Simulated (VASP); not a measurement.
# HfS₂: STM pictures by Tersoff and Hamann

HfS₂, sheet, 3 atoms in the cell. PBE, Tersoff-Hamann STM maps; PAW potentials S, Hf_pv (PBE set).

## Input

INCAR.step1:
```
SYSTEM = HfS2
PREC = Accurate
ENCUT = 700
EDIFF = 1E-7
ISMEAR = 0
SIGMA = 0.02
LASPH = .TRUE.
LREAL = .FALSE.
ALGO = Normal
NELM = 120
LWAVE = .TRUE.
LCHARG = .FALSE.
NBANDS = 24
KPAR = 4
GGA = PE
LMAXMIX = 4
```

INCAR.step2, as INCAR.step1 but for:
```
- LWAVE = .TRUE.
- KPAR = 4
+ ISTART = 1
+ LWAVE = .FALSE.
+ LPARD = .TRUE.
+ NBMOD = -2
+ EINT = -3.7480 -3.4470
```

INCAR.step3, as INCAR.step2 but for:
```
- EINT = -3.7480 -3.4470
+ EINT = -2.1023 -1.8013
```

INCAR.step4 to INCAR.step5 change the same tag again: EINT = -4.0480 -3.4470, -2.1023 -1.5013.

KPOINTS:
```
Automatic mesh
0
Gamma
  20 20 1
  0 0 0
```

POSCAR:
```
HfS2
1.0
    3.6396641800      0.0000000000      0.0000000000
   -1.8198320900     -3.1520416411      0.0000000000
    0.0000000000      0.0000000000    -18.8588062143
S Hf
2 1
Direct
    0.0000000000      1.0000000000      0.4242050058
    0.3333333334      0.6666666666      0.5757949942
    0.6666666667      0.3333333333      0.5000000000
```

Commands (each step's output is kept before the next begins):
```
cat potpaw_PBE.64/S/POTCAR potpaw_PBE.64/Hf_pv/POTCAR > POTCAR
cp INCAR.step1 INCAR
mpirun -np 4 vasp_std > vasp.out
cp INCAR.step2 INCAR
mpirun -np 1 vasp_std > vasp.out
mv PARCHG PARCHG.filled_states_0.3_eV_under_the_valence_top
cp INCAR.step3 INCAR
mpirun -np 1 vasp_std > vasp.out
mv PARCHG PARCHG.empty_states_0.3_eV_over_the_conduction_bottom
cp INCAR.step4 INCAR
mpirun -np 1 vasp_std > vasp.out
mv PARCHG PARCHG.filled_states_0.6_eV_under_the_valence_top
cp INCAR.step5 INCAR
mpirun -np 1 vasp_std > vasp.out
mv PARCHG PARCHG.empty_states_0.6_eV_over_the_conduction_bottom
```

## Result

STM maps: mean density at the tip's height over the top atom, largest over smallest, height range of the constant-current surface, and where the map is brightest:

| Picture | Height (Å) | Mean (e/Å³) | Contrast | Corrugation (Å) | Brightest near |
|---|---|---|---|---|---|
| filled states, 0.3 eV under the valence top | 2 | 5.99e-06 | 24.05 | 1.19 | S at 0.8 Å |
| filled states, 0.3 eV under the valence top | 3 | 1.09e-07 | 3.58 | 0.47 | S at 1.0 Å |
| empty states, 0.3 eV over the conduction bottom | 2 | 1.59e-04 | 13.38 | – | S at 0.0 Å |
| empty states, 0.3 eV over the conduction bottom | 3 | 1.10e-05 | 6.03 | 0.66 | S at 0.0 Å |
| empty states, 0.3 eV over the conduction bottom | 4 | 7.47e-07 | 3.32 | 0.46 | S at 0.1 Å |
| filled states, 0.6 eV under the valence top | 2 | 6.33e-04 | 10.88 | – | S at 0.0 Å |
| filled states, 0.6 eV under the valence top | 3 | 4.34e-05 | 3.06 | 0.42 | S at 0.0 Å |
| filled states, 0.6 eV under the valence top | 4 | 2.87e-06 | 1.70 | 0.19 | S at 0.1 Å |
| empty states, 0.6 eV over the conduction bottom | 2 | 3.14e-04 | 11.03 | – | S at 0.0 Å |
| empty states, 0.6 eV over the conduction bottom | 3 | 2.40e-05 | 4.60 | 0.59 | S at 0.0 Å |
| empty states, 0.6 eV over the conduction bottom | 4 | 1.84e-06 | 2.59 | 0.36 | S at 0.1 Å |

Constant-height map, filled states, 0.3 eV under the valence top, 2 Å over the top atom, scaled to its maximum; rows along a, columns along b:

| 0 | 1 | 2 | 3 | 4 | 5 | 6 | 7 | 8 | 9 | 10 | 11 |
|---|---|---|---|---|---|---|---|---|---|---|---|
| 0.04 | 0.08 | 0.23 | 0.43 | 0.66 | 0.86 | 0.92 | 0.86 | 0.66 | 0.43 | 0.23 | 0.08 |
| 0.08 | 0.08 | 0.28 | 0.54 | 0.80 | 0.96 | 0.99 | 0.99 | 0.95 | 0.80 | 0.54 | 0.23 |
| 0.23 | 0.09 | 0.23 | 0.54 | 0.85 | 0.95 | 0.81 | 0.69 | 0.81 | 0.95 | 0.89 | 0.54 |
| 0.43 | 0.14 | 0.14 | 0.43 | 0.80 | 0.95 | 0.70 | 0.36 | 0.36 | 0.70 | 0.95 | 0.80 |
| 0.66 | 0.28 | 0.10 | 0.28 | 0.66 | 0.97 | 0.81 | 0.36 | 0.08 | 0.36 | 0.81 | 0.95 |
| 0.86 | 0.49 | 0.15 | 0.15 | 0.42 | 0.86 | 0.99 | 0.77 | 0.36 | 0.36 | 0.69 | 0.99 |
| 0.92 | 0.62 | 0.24 | 0.11 | 0.24 | 0.62 | 0.92 | 0.99 | 0.81 | 0.70 | 0.81 | 0.99 |
| 0.86 | 0.62 | 0.29 | 0.12 | 0.12 | 0.34 | 0.62 | 0.86 | 0.97 | 0.95 | 0.95 | 0.96 |
| 0.66 | 0.46 | 0.24 | 0.12 | 0.07 | 0.12 | 0.24 | 0.42 | 0.66 | 0.80 | 0.85 | 0.80 |
| 0.43 | 0.28 | 0.15 | 0.11 | 0.12 | 0.12 | 0.11 | 0.15 | 0.28 | 0.43 | 0.54 | 0.54 |
| 0.23 | 0.14 | 0.10 | 0.15 | 0.24 | 0.29 | 0.24 | 0.15 | 0.10 | 0.14 | 0.23 | 0.28 |
| 0.08 | 0.08 | 0.14 | 0.28 | 0.46 | 0.62 | 0.62 | 0.49 | 0.28 | 0.14 | 0.09 | 0.08 |

Limits: the tip is a point and the surface isn't relaxed; spin-orbit coupling is left out, which changes bands, gaps and masses where heavy elements take part.

VASP 6.6.1 took 92 s on 4 cores (Intel Xeon 6975P-C (Granite Rapids)), a shared host.
